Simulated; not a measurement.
# In₃Ga₂N₅: computed properties

Computed with DFT PBE, scalar-relativistic, plane waves, PAW.

Plane waves to 420 eV, a k mesh through Γ of 14×14×14 on the computed 10-atom cell and Gaussian smearing (0.10 eV); no spin polarisation.

The structure is relaxed at this level of theory with its symmetry kept, and needn't be the ground state of this composition.

```cif
data_structure
_symmetry_space_group_name_H-M 'Immm'
_symmetry_Int_Tables_number 71
_cell_length_a 3.2076
_cell_length_b 4.5721
_cell_length_c 16.1092
_cell_angle_alpha 90.000
_cell_angle_beta 90.000
_cell_angle_gamma 90.000
_cell_volume 236.25
loop_
_atom_site_label
_atom_site_type_symbol
_atom_site_symmetry_multiplicity
_atom_site_Wyckoff_symbol
_atom_site_fract_x
_atom_site_fract_y
_atom_site_fract_z
_atom_site_occupancy
In1 In 4 j 0.00000 0.50000 0.80114 1
In2 In 2 d 0.00000 0.50000 0.00000 1
Ga1 Ga 4 j 0.50000 0.00000 0.90184 1
N1 N 4 i 0.50000 0.50000 0.68935 1
N2 N 4 i 0.50000 0.50000 0.89945 1
N3 N 2 a 0.00000 0.00000 0.00000 1
```

Question: Formation energy from the elements' standard states (uncorrected)?

Answer: +0.291 eV/atom.

Question: Kohn–Sham band gap?

Answer: zero, with almost no states at the Fermi level.

Question: Density of states at the Fermi level?

Answer: 0.0 states/eV per cell.

Question: Orbital (Löwdin) character within 0.5 eV of the Fermi level?

Answer: N 2p 88 %.

Question: Bader charge by site (e)?

Answer: In (2 in the cell) 1.55, In (1 in the cell) 1.61, Ga (2 in the cell) 1.51, N (2 in the cell) -1.54, N (2 in the cell) -1.56, N (1 in the cell) -1.55.

The cell was found from a structure generator's guess, not taken from experiment. Löwdin shares on free-atom orbitals overweight diffuse shells.

Wall-clock times with 10 atoms in the input, where recorded: PBE single point, 2.7 min; PBE cell relaxation, 3.1 min. They ran on 4 threads of Intel Xeon Platinum 8259CL (Skylake/Cascade Lake). Launch command: `dft run input.yaml --threads 4 --pin off --max-ram 8192MiB --backend cpu --events-out ev --progress --plain --runs-dir out`. Each time covers all that its run computed. The hosts were shared, so the times are rough. The program was a development build.
